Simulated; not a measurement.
Method: DFT PBE, scalar-relativistic, plane waves, PAW. Settings: cutoff 420 eV, Γ-centred meshes spaced at most about 0.3 Å⁻¹, and about 0.25 Å⁻¹ or finer for metals (2π included), Gaussian smearing. Collinear spin in cells that started with moments and kept them past the coarse steps, no spin elsewhere.

All energies are static (0 K, no zero-point motion).

Two forms of ZrTiSe3 were relaxed alike.

A. (site moments Ti 2.0 μB)

```
Zr Ti Se
1.0
     5.17694    0.00000    0.00000
     0.00000    5.17694    0.00000
     0.00000    0.00000    5.17694
Zr Ti Se
1 1 3
Cartesian
  0.0000 0.0000 0.0000
  2.5885 2.5885 2.5885
  0.0000 0.0000 2.5885
  2.5885 0.0000 0.0000
  0.0000 2.5885 0.0000
```

B. (site moments Zr 1.2; Ti 0.1 μB)

```
Zr Ti Se
1.0
     4.87807    0.00000    0.00000
     0.00000    4.87807    0.00000
     0.00000    0.00000    4.87807
Zr Ti Se
1 1 3
Direct
  0.00000 0.00000 0.00000
  0.50000 0.50000 0.50000
  0.50000 0.00000 0.50000
  0.50000 0.50000 0.00000
  0.00000 0.50000 0.50000
```

Question: Which placement of the atoms is lower in energy, and by how much?

Answer: B is lower, by 77 meV/atom. The two share one framework of sites and differ in which element sits where. A has the cubic perovskite type, space group Pm-3m (No. 221), 27.7 Å³/atom and no gap on its mesh; B has the cubic perovskite type, space group Pm-3m (No. 221), 23.2 Å³/atom and no gap. Counting Se atoms around Ti and Zr (those within 1.25 times the shortest such distance or 1.15 times the sum of covalent radii, 1.27 where that leaves under three; the shortest distance is added where it exceeds 1.18 times the sum of covalent radii), A has Zr 6, Ti 12 from 3.7 Å and B has Zr 12, Ti 6. The denser one is the lower, and pressure would at first widen the difference. In A, Zr has 6 Se at 2.59 Å; around Ti lie 12 Se at 3.66 Å; Se has 2 Zr at 2.59 Å, 4 Ti at 3.66 Å and 8 Se at 3.66 Å. In B, Zr is surrounded by 12 Se at 3.45 Å; around Ti lie 6 Se at 2.44 Å; Se is surrounded by 2 Ti at 2.44 Å, 4 Zr at 3.45 Å and 8 Se at 3.45 Å. Both come from invented guesses.

The magnetic state reached may not be the lowest. Cells relaxed within their symmetry can be saddle points.

Of two of the runs behind this (PBE cell relaxation; inputs of 5 atoms), the shorter needed 4.2 min of wall time and the longer 4.3 min, on one thread of Intel Xeon at 2.5 GHz (Skylake/Cascade Lake). Launch command: `dft run input.yaml --threads 1 --pin off --max-ram 2560MiB --backend cpu --events-out ev --progress --plain --runs-dir out`. The hosts were shared, and the program was a development build.
